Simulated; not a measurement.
## Guessed and relaxed cells of GaAgI3

The guess for GaAgI3 was made by a generator: random cell by space group and Wyckoff sites (R3m, No. 160). Its size is a rough estimate.

POSCAR.start

```
Ga Ag I
1.0
     3.56405    2.05770    4.91565
    -3.56405    2.05770    4.91565
     0.00000   -4.11541    4.91565
Ga Ag I
1 1 3
Direct
  0.32557 0.32557 0.32557
  0.70027 0.70027 0.70027
  0.78354 0.15813 0.78354
  0.78354 0.78354 0.15813
  0.15813 0.78354 0.78354
```

All numbers below come from an electronic-structure code, DFT PBE, scalar-relativistic, plane waves, PAW. Cutoff 420 eV, Gaussian smearing, Γ-centred meshes. Cell and atoms relax first on a coarse mesh, the cell is then made exact in the group found at 0.06 to 0.08 Å, and last on a converged mesh; the steps can't lower the symmetry of their start. No spin polarisation.

POSCAR.end

```
Ga Ag I
1.0
     4.04462    2.33516    3.49977
    -4.04462    2.33516    3.49977
     0.00000   -4.67032    3.49977
Ga Ag I
1 1 3
Direct
  0.35688 0.35688 0.35688
  0.72678 0.72678 0.72678
  0.72029 0.22679 0.72029
  0.72029 0.72029 0.22679
  0.22679 0.72029 0.72029
```

The symmetry stays R3m (No. 160). The volume per atom shrinks by 8.3 %, from 43.3 to 39.7 Å³. The shortest distance goes from 2.67 Å (I–I) to 2.92 Å (Ag–I). The ratio c/a of the conventional cell changes by a factor of 0.63.

```json
{
  "Volume per atom": "39.67 Å³",
  "Density": "4.67 g/cm³",
  "Formation energy": "−0.16 eV/atom",
  "Gap on the 6×6×6 mesh of the 5-atom cell": "0 eV (a metal)"
}
```

The zero of energy is the elements' standard structures at the same level; no fitted shifts are applied.

The last run used Gaussian smearing of 0.10 eV. These runs have no spin–orbit coupling, which can matter for I. An odd number of electrons in the primitive cell allows no gap without spin; a larger cell or a magnetic state could open one. The reference form of I is held partly by dispersion forces, which this level lacks. A structure relaxed within its symmetry needn't be a true minimum. Another cell of the same search, in P-31m, lies 107 meV/atom lower, so this cell isn't the stable form at this level.

Time and hardware: 3 of the runs behind this (PBE cell relaxation; inputs of 5 to 10 atoms) took 2 to 22 min of wall time each, on one thread of Intel Xeon at 2.5 GHz (Skylake/Cascade Lake). Launch command: `dft run input.yaml --threads 1 --pin off --max-ram 2560MiB --backend cpu --events-out ev --progress --plain --runs-dir out`. The hosts were shared, and the program was a development build.
